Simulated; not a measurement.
`BCC(C)=O` + ethanol → `BOCC` + acetone at 600 K and 1 bar (ligand exchange at a B–C bond).

Program: an electronic-structure code. Geometries: PBE0-D4/def2-TZVP. ΔE: electronic, gas phase. CBS: MP2 limit from def2 TZ/QZ plus the TZ coupled-cluster correction, frozen cores. One conformer a species, not always the lowest.

```json
{"species": "`BCC(C)=O`", "CCSD(T)/CBS energy (Eh)": "-218.31379", "H − E (kJ/mol)": "308.2", "S (J/(mol·K))": "422.7"}
{"species": "`CCO`", "CCSD(T)/CBS energy (Eh)": "-154.88256", "H − E (kJ/mol)": "250.6", "S (J/(mol·K))": "328.9"}
{"species": "`BOCC`", "CCSD(T)/CBS energy (Eh)": "-180.31191", "H − E (kJ/mol)": "292.8", "S (J/(mol·K))": "376.1"}
{"species": "`CC(C)=O`", "CCSD(T)/CBS energy (Eh)": "-192.94016", "H − E (kJ/mol)": "267.8", "S (J/(mol·K))": "372.0"}
```

H − E and S are ideal-gas, rigid-rotor, harmonic terms from PBE0-D4/def2-TZVP, for one conformer and one mirror image of each species. 1 Eh = 2625.50 kJ/mol, R = 8.31446 J/(mol·K).

Problem. By hand: ΔE, ΔH, ΔS and ΔG.

Solution. ΔE = (-180.31191) + (-192.94016) − (-218.31379) − (-154.88256) = -0.05572 Eh = -146.3 kJ/mol. Δ(H − E) = 292.8 + 267.8 − 308.2 − 250.6 = 1.8, so ΔH = -144.5 kJ/mol. ΔS = 376.1 + 372.0 − 422.7 − 328.9 = -3.5 J/(mol·K). ΔG = -144.5 − 600 × (-3.5)/1000 = -142.4 kJ/mol.

Problem. By hand: the equilibrium constant, and the temperature at which ΔG would vanish if ΔH and ΔS stayed fixed.

Solution. log₁₀ K = −ΔG/(RT ln 10) = 12.4. ΔG = 0 at ΔH/ΔS = 41286 K, far beyond where these terms or the molecules hold.

The number of gas molecules stays the same, so ΔS is small and ΔH decides. A doubt of 5 kJ/mol in ΔE shifts log₁₀ K by 0.4 here. Other conformers and mirror images would add mixing entropy, several J/(mol·K) or more a flexible species. Modes under 60 cm⁻¹, often nearly free rotors, make the harmonic entropy too high. These are equilibria of isolated gas molecules and say nothing of rates. Largest T1 diagnostic: 0.014 (customary marks: 0.02 for closed shells, 0.045 for open ones).

Wall-clock times of runs on species here (9 to 12 atoms): PBE0-D4/def2-TZVP relaxation (4 runs), 14 to 79 s each; PBE0-D4/def2-TZVP vibrational analysis (4 runs), 63 s to 2.3 min each. They ran on 2 to 4 threads of Arm Neoverse V1 (where recorded). Some hosts were shared with other jobs. The program was a development build.
